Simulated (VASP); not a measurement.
# AlNi: transport in the constant relaxation-time approximation, 7 variants

AlNi, Pm-3m (no. 221), 2 atoms in the cell.

| Functional | Variation | Dense mesh (KPOINTS_ELPH) | Conductivity at 300 K (S/m) | Resistivity at 300 K (uOhm cm) | Seebeck coefficient at 300 K (uV/K) |
|---|---|---|---|---|---|
| PBE | as recommended | 55 × 55 × 55 | 1.06e7 | 9.46 | -2.1 |
| PBEsol | as recommended | 55 × 55 × 55 | 1.06e7 | 9.44 | -2.1 |
| LDA | as recommended | 55 × 55 × 55 | 1.08e7 | 9.28 | -2.0 |
| r2SCAN | as recommended | 55 × 55 × 55 | 1.08e7 | 9.25 | -2.0 |
| PBE | range of temperatures, another relaxation time | 55 × 55 × 55 | 2.11e7 | 4.73 | -2.1 |
| PBE | linear energy grid | 55 × 55 × 55 | 1.06e7 | 9.46 | -2.1 |
| PBE | band velocities written | 9 × 9 × 9 | 1.18e7 | 8.45 | -2.8 |

Limits: Conductivity and heat conductivity scale with the typed relaxation time, here the same at all temperatures, so the change of scattering with temperature is missing; row 7: convergence in the dense mesh isn't shown: a finer one can change the values by several percent, and Seebeck coefficients by more.

## Input of the first row

INCAR:
```
ALGO = Normal
EDIFF = 1E-8
ELPH_ISMEAR = -24
ELPH_MODE = TRANSPORT
ELPH_SCATTERING_APPROX = CRTA
ELPH_SELFEN_CARRIER_DEN = 0.0
ELPH_SELFEN_TEMPS = 150 300 450 600
ENCUT = 360
GGA = PE
ISMEAR = 1
ISPIN = 2
KPAR = 4
LASPH = True
LCHARG = False
LMAXMIX = 4
LREAL = False
LWAVE = False
MAGMOM = 1 0
NELM = 100
PREC = Accurate
SIGMA = 0.1
TRANSPORT_NEDOS = 501
TRANSPORT_RELAXATION_TIME = 1E-14
```

KPOINTS:
```
k-points
0
Gamma
  11 11 11
```

KPOINTS_ELPH:
```
Automatic mesh
0
Gamma
  55 55 55
  0 0 0
```

POSCAR:
```
AlNi
1.0
    2.8810000000      0.0000000000      0.0000000000
    0.0000000000      2.8810000000      0.0000000000
    0.0000000000      0.0000000000      2.8810000000
Ni Al
1 1
Direct
    0.5000000000      0.5000000000      0.5000000000
    0.0000000000      0.0000000000      0.0000000000
```

Commands:
```
cat potpaw_PBE.64/Ni/POTCAR potpaw_PBE.64/Al/POTCAR > POTCAR
mpirun -np 4 vasp_std > vasp.out
```

Changes of the last row against the first:
```
+ ELPH_WRITE_TEXTVEL = True
+ ELPH_NBANDS = 12
(KPOINTS_ELPH)
-  55 55 55
+  9 9 9
```

VASP 6.6.1 took 127 s on 4 cores (Intel Xeon Platinum 8488C (Sapphire Rapids)), a shared host.
